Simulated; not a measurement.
The calculation used DFT PBE, scalar-relativistic, plane waves, PAW. Settings: cutoff 420 eV, Γ-centred meshes spaced at most about 0.3 Å⁻¹, and about 0.25 Å⁻¹ or finer for metals (2π included), Gaussian smearing. No spin polarisation.

Energies over the elements count from the elements' standard structures at the same level, with no fitted energy shifts.

All energies are static (0 K, no zero-point motion). Larger cells and other orderings weren't all tried, so the list isn't exhaustive. Spin–orbit coupling, which can matter for Te, is left out. Kohn–Sham gaps at this level usually fall short of measured ones. The missing spin–orbit coupling can work the other way here. The reference form of Te is held partly by dispersion forces, which this level lacks.

A search for BeZn₃Te₄ gave 6 distinct relaxed structures. Coordination counts Te atoms around Be and Zn (those within 1.25 times the shortest such distance or 1.15 times the sum of covalent radii, 1.27 where that leaves under three; the shortest distance is added where it exceeds 1.18 times the sum of covalent radii). Cells relaxed within their symmetry can be saddle points.

Task: Which structure of BeZn₃Te₄ came out lowest?

Result: The one with Be and Zn ordered on zinc blende sites, space group I-42m (No. 121), reached from: Be and Zn ordered on zinc blende sites. It has a = 6.050 Å, c = 12.076 Å, 27.6 Å³/atom, a gap of 1.61 eV on the mesh. Be is surrounded by 4 Te at 2.47 Å; around Zn on a site of symmetry -42m lie 4 Te at 2.68 Å; Zn on a site of symmetry -4 has 4 Te at 2.66 Å; Te is surrounded by 1 Be at 2.47 Å and 3 Zn at 2.66–2.68 Å. Its energy over the elements is −0.433 eV/atom. Whether it is stable depends on the other phases of the system, which aren't compared here. An observed structure of this formula, if there is one, may be missing.

```
Be Zn Te
1.0
    -3.02502    3.02502    6.03793
     3.02502   -3.02502    6.03793
     3.02502    3.02502   -6.03793
Be Zn Te
1 3 4
Direct
  0.50000 0.50000 0.00000
  0.00000 0.00000 0.00000
  0.25000 0.75000 0.50000
  0.75000 0.25000 0.50000
  0.85449 0.85449 0.47071
  0.38377 0.38377 0.52929
  0.14551 0.61623 0.00000
  0.61623 0.14551 0.00000
```

Task: How much higher is the Pm-3m structure with 22.9 Å³/atom and coordination Be 6 from 2.8 Å, Zn 6 (reached from: Be and Zn ordered on rock salt sites)?

Result: 0.38 eV/atom. It has no gap on its mesh.

Task: How much higher is the P-4m2 structure with 27.7 Å³/atom and coordination Be 4, Zn 4 (reached from: Be and Zn ordered on zinc blende sites)?

Result: 11 meV/atom. Its gap on the mesh is 1.51 eV.

Some structure types and database cells were kept out of the candidates from the start, so a known form may be missing.
